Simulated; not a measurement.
Theory: DFT PBE, scalar-relativistic, plane waves, PAW. Settings: cutoff 420 eV, Γ-centred meshes spaced at most about 0.3 Å⁻¹, and about 0.25 Å⁻¹ or finer for metals (2π included), Gaussian smearing. Spin is collinear in cells that carry moments; the others ran without spin or lost their moments.

Each guess is relaxed in cell and atoms at zero pressure, on a coarse mesh first where it starts far from rest and then on a converged one. The steps can't lower the symmetry of the start, but it can rise. Energies are static (0 K, no zero-point motion).

Two unrelaxed guesses for Al₄NF:

Guess 1.

```cif
data_structure
_symmetry_space_group_name_H-M 'P4/mmm'
_symmetry_Int_Tables_number 123
_cell_length_a 3.5168
_cell_length_b 3.5168
_cell_length_c 6.1810
_cell_angle_alpha 90.000
_cell_angle_beta 90.000
_cell_angle_gamma 90.000
_cell_volume 76.44
loop_
_atom_site_label
_atom_site_type_symbol
_atom_site_symmetry_multiplicity
_atom_site_Wyckoff_symbol
_atom_site_fract_x
_atom_site_fract_y
_atom_site_fract_z
_atom_site_occupancy
Al1 Al 2 f 0.50000 0.00000 0.00000 1
Al2 Al 2 g 0.00000 0.00000 0.27370 1
N1 N 1 d 0.50000 0.50000 0.50000 1
F1 F 1 a 0.00000 0.00000 0.00000 1
```

Guess 2.

```cif
data_structure
_symmetry_space_group_name_H-M 'P-43m'
_symmetry_Int_Tables_number 215
_cell_length_a 4.0873
_cell_length_b 4.0873
_cell_length_c 4.0873
_cell_angle_alpha 90.000
_cell_angle_beta 90.000
_cell_angle_gamma 90.000
_cell_volume 68.28
loop_
_atom_site_label
_atom_site_type_symbol
_atom_site_symmetry_multiplicity
_atom_site_Wyckoff_symbol
_atom_site_fract_x
_atom_site_fract_y
_atom_site_fract_z
_atom_site_occupancy
Al1 Al 4 e 0.15673 0.15673 0.84327 1
N1 N 1 a 0.00000 0.00000 0.00000 1
F1 F 1 b 0.50000 0.50000 0.50000 1
```

Task: Where do they end, and which end is lower?

Result: Guess 2 ends lower, by 1.40 eV/atom. Guess 1: P4/mmm at 12.7 Å³/atom → P4/mmm at 21.3 Å³/atom; Guess 2: P-43m at 11.4 Å³/atom → P-43m at 15.1 Å³/atom. Counting F or N atoms around Al (for each partner element, those within 1.25 times its shortest distance or 1.15 times the sum of covalent radii, where it is the nearest in units of that sum or under 1.3; a plus sign parts groups by distance over the sum of covalent radii; the shortest distance is added where it exceeds 1.18 times the sum of covalent radii; a slash parts the counts of unlike sites), the end of guess 1 has Al 1 from 2.8 Å/2 and the end of guess 2 has Al 1+1. End of guess 1. Conventional cell: a = 3.977 Å, c = 8.095 Å. Around Al on a site of symmetry mmm lie 2 F at 1.99 Å and 4 Al at 2.81 Å; around N lie 8 Al at 3.08 Å (long against the sum of covalent radii); F has 4 Al at 1.99 Å and 2 Al at 2.78 Å; 1 more site not described. End of guess 2. Conventional cell: a = 4.496 Å. Al is surrounded by 1 N at 1.85 Å, 1 F at 2.04 Å and 12 Al at 3.02–3.34 Å; N has 4 Al at 1.85 Å; around F lie 4 Al at 2.04 Å.

Ends held by symmetry can be saddle points. No dispersion correction is applied, so the spacing and binding between layers, chains or molecules are poorly described (P4/mmm), and this can change margins and order among such cells. The magnetic state reached may not be the lowest. Some structure types and database cells were kept out of the candidates from the start, so a known form may be missing.
